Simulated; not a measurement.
**Energies and gaps of 2 cells of SrCl2**

2 cells of SrCl2 were relaxed with r2SCAN. All cells are spin-unpolarised, without nuclear motion, and some may be hypothetical.

1T monolayer:
```cif
data_structure
_symmetry_space_group_name_H-M 'P 1'
_symmetry_Int_Tables_number 1
_cell_length_a 4.4316
_cell_length_b 4.4316
_cell_length_c 30.6434
_cell_angle_alpha 90.000
_cell_angle_beta 90.000
_cell_angle_gamma 120.000
_cell_volume 521.17
loop_
_atom_site_label
_atom_site_type_symbol
_atom_site_fract_x
_atom_site_fract_y
_atom_site_fract_z
_atom_site_occupancy
Sr1 Sr 0.00000 0.00000 0.29370 1
Cl1 Cl 0.33333 0.66667 0.33915 1
Cl2 Cl 0.66667 0.33333 0.24826 1
```
Two periodic directions, a and b.

2H monolayer:
```xyz
3
Lattice="4.1871 0.0000 0.0000 -2.0936 3.6261 0.0000 0.0000 0.0000 31.1534" Properties=species:S:1:pos:R:3 pbc="T T F"
Sr    0.0000    2.4174    9.0000
Cl    2.0936    1.2087   10.6539
Cl    2.0936    1.2087    7.3461
```
Periodic in the plane only; c spans the vacuum.

Energies are counted from the lowest cell, each relaxed with the functional named (k spacing about 0.3 1/Å); gaps are on the r2SCAN cells (d direct, i indirect).
```json
{"structure": "1T monolayer", "a (Å)": "4.432", "thickness (Å)": "2.79", "E, r2SCAN (meV/atom)": "0", "E, PBEsol (meV/atom)": "0", "E, LDA (meV/atom)": "0", "E, PBE (meV/atom)": "0", "gap, PBE (eV)": "5.80 i (K–Γ (0.60) → Γ)", "gap, r2SCAN (eV)": "6.61 i (K–Γ (0.59) → Γ)", "gap, HSE06 (eV)": "7.11 i (K–Γ (0.59) → Γ)", "gap, PBE0 (eV)": "7.85 i (K–Γ (0.59) → Γ)"}
{"structure": "2H monolayer", "a (Å)": "4.187", "thickness (Å)": "3.31", "E, r2SCAN (meV/atom)": "156", "E, PBEsol (meV/atom)": "141", "E, LDA (meV/atom)": "137", "E, PBE (meV/atom)": "148", "gap, PBE (eV)": "5.02 i (K–Γ (0.60) → M)", "gap, r2SCAN (eV)": "5.45 i (K–Γ (0.62) → M)", "gap, HSE06 (eV)": "6.30 i (K–Γ (0.62) → Γ)", "gap, PBE0 (eV)": "7.04 i (K–Γ (0.62) → Γ)"}
```

Among these cells the lowest with r2SCAN is 1T monolayer, 156 meV an atom below the next, 2H monolayer. Other structures, not computed here, could lie lower. PBEsol, LDA, PBE agree on the lowest cell.

Against 1T monolayer (HSE06 gap 7.11 eV): 2H monolayer -0.81 eV at -10.7 % area.

Where an edge lies off the special points, it is a point of the mesh or the k point where a search put PBE's edge or least direct gap, reused for the other functionals, whose own edges may lie a little apart; PBE's own value is read along its path and can be a few hundredths of an eV high.

The meshes of the hybrids are coarse, so their gaps aren't converged to the digits shown.

Cost: 16 timed runs behind this (inputs of 3 atoms) needed 5.3 to 49 s of wall time each (median 21 s), on 2 threads of AMD EPYC 7R13 (Zen 3), plus one NVIDIA H100 GPU for 12 of the runs. Of these: PBE band structure (2 runs), 5.3 to 11 s each on 2 threads; r2SCAN single point (2 runs), 10 to 20 s each on 2 threads; PBE relaxation (2 runs), 16 to 22 s each on one NVIDIA H100 GPU, with 2 threads; PBEsol relaxation (2 runs), 14 to 26 s each on one NVIDIA H100 GPU, with 2 threads; HSE06 single point (2 runs), 31 to 47 s each on one NVIDIA H100 GPU, with 2 threads; PBE0 single point (2 runs), 32 to 49 s each on one NVIDIA H100 GPU, with 2 threads. The times give a sense of scale, and aren't a controlled comparison. The hosts were shared, so the times are rough. The program was a development build.
